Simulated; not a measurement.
**What a trial cell of AlNi₂ relaxes into**

Computed with DFT PBE, scalar-relativistic, plane waves, PAW. Cutoff 420 eV, Γ-centred k mesh, Gaussian smearing, no spin polarisation in the final step.

The start puts AlNi₂ on the cadmium iodide structure type (P-3m1, No. 164), with Al in place of Cd, Ni in place of I, at a guessed volume.

```
Al Ni
1.0
     2.88528    0.00000    0.00000
    -1.44264    2.49873    0.00000
     0.00000    0.00000    4.66309
Al Ni
1 2
Cartesian
  0.0000 0.0000 0.0000
  0.0000 1.6658 1.1620
  1.4426 0.8329 3.5011
```

Cell and atoms relax at zero pressure; the relaxation can't lower the symmetry of the start. After a coarse first stage the cell is made exact in the group found at 0.06 Å.

Energies over the elements count from the elements' standard structures at the same level, with no empirical corrections.

Q: Which crystal results?

A: It keeps P-3m1 (No. 164), but not the shape of the type it started on. Conventional cell: a = 2.658 Å, c = 5.863 Å. Around Al lie 6 Ni at 2.46 Å and 6 Al at 2.66 Å; around Ni lie 3 Al at 2.46 Å and 9 Ni at 2.54–2.66 Å.

```cif
data_structure
_symmetry_space_group_name_H-M 'P-3m1'
_symmetry_Int_Tables_number 164
_cell_length_a 2.6577
_cell_length_b 2.6577
_cell_length_c 5.8628
_cell_angle_alpha 90.000
_cell_angle_beta 90.000
_cell_angle_gamma 120.000
_cell_volume 35.86
loop_
_atom_site_label
_atom_site_type_symbol
_atom_site_symmetry_multiplicity
_atom_site_Wyckoff_symbol
_atom_site_fract_x
_atom_site_fract_y
_atom_site_fract_z
_atom_site_occupancy
Al1 Al 1 a 0.00000 0.00000 0.00000 1
Ni1 Ni 2 d 0.33333 0.66667 0.32766 1
```

Q: What are its volume, energy, density and gap?

A: The volume per atom is 11.95 Å³, the density is 6.68 g/cm³ and the energy over the elements is -0.24 eV/atom. The gap on the 21×21×8 mesh is 0 eV (a metal).

The final run used a 21×21×8 mesh on its 3-atom cell and 0.10 eV smearing. The k mesh leaves about 4 meV/atom of noise in metals. A structure relaxed within its symmetry needn't be a true minimum.

Run times: 6 timed runs behind this took 1.9 s to 2 min of wall time each (median 16 s), on one thread (processor not recorded). Of these: PBE single point, 12 s; PBE cell relaxation (3 runs), 15 s to 2 min each. Launch command of the longest: `dft run input.yaml --threads 1 --pin off --max-ram 2560MiB --backend cpu --events-out ev --progress --plain --runs-dir out`. The times give a sense of scale, and aren't a controlled comparison. The program was a development build.
